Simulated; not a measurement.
A crystal relaxed with r2SCAN in a plane-wave code has space group P-4m2 (No. 115) and a = 4.004 Å, c = 5.713 Å.

```tsv
atom	site	x	y	z
Ga	1a	0.0000	0.0000	0.0000
P	2g	0.0000	0.5000	0.2286
Xx	1c	0.5000	0.5000	0.5000
```

r2SCAN gives a direct gap of 1.36 eV at Γ. The HSE06 gap is direct at Γ: 1.78 eV. With PBE the gap is 0.92 eV and direct, at Γ. Meshes: r2SCAN 6×6×4, HSE06 4×4×4, PBE 6×6×4. r2SCAN's ε∞ is 9.6 along x and y, 9.7 along z.

Question: Which element is Xx?
A. Tl
B. B
C. In
D. Al

Answer: C. Xx is In: InGaP2 as one 4-atom ordering (P-4m2) on the zincblende lattice. Around Ga lie 4 P at 2.39 Å; around P lie 2 Ga at 2.39 Å and 2 In at 2.53 Å; around In lie 4 P at 2.53 Å.

Spin-unpolarised throughout. Whether this structure exists isn't addressed.

Spin-orbit coupling is left out, which matters wherever the heavy atoms make up the band edges.

The meshes of the hybrids are coarse, so their gaps aren't converged to the digits shown.

Run times: 7 timed runs behind this (inputs of 4 atoms) took 8 s to 2.5 min of wall time each (median 40 s), on 2 threads of Arm Neoverse V1. The hosts were shared, so the times are rough. The program was a development build.
